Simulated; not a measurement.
All cells: G0W0@PBE, full frequency by contour deformation, all-electron datasets in plane waves (scalar-relativistic, Gaussian nuclei); response cutoff 200 eV, empty bands to 200 eV, primitive cells on a 4×4×4 mesh, no spin-orbit coupling. Band edges are those of the mesh. The mesh is coarse, the sums aren't at the basis limit and many cells are compressed or hypothetical, so the values aren't those of the ambient crystals.

Which cell has the G0W0 gap between the Kohn-Sham band edges equal to 4.28 eV?
A. OsO₂ (Fm-3m), 3 atoms, 9.5 Å³ an atom
B. BaS (Fm-3m), 2 atoms, 31.6 Å³ an atom
C. MgS (Fm-3m), 2 atoms, 17.2 Å³ an atom

C. The others: OsO2 1.87 eV, BaS 3.46 eV.

Model cells at fixed atoms, which needn't be the relaxed known crystals. OsO2: open d or f shells are treated without spin polarisation, so the state needn't be the lowest.
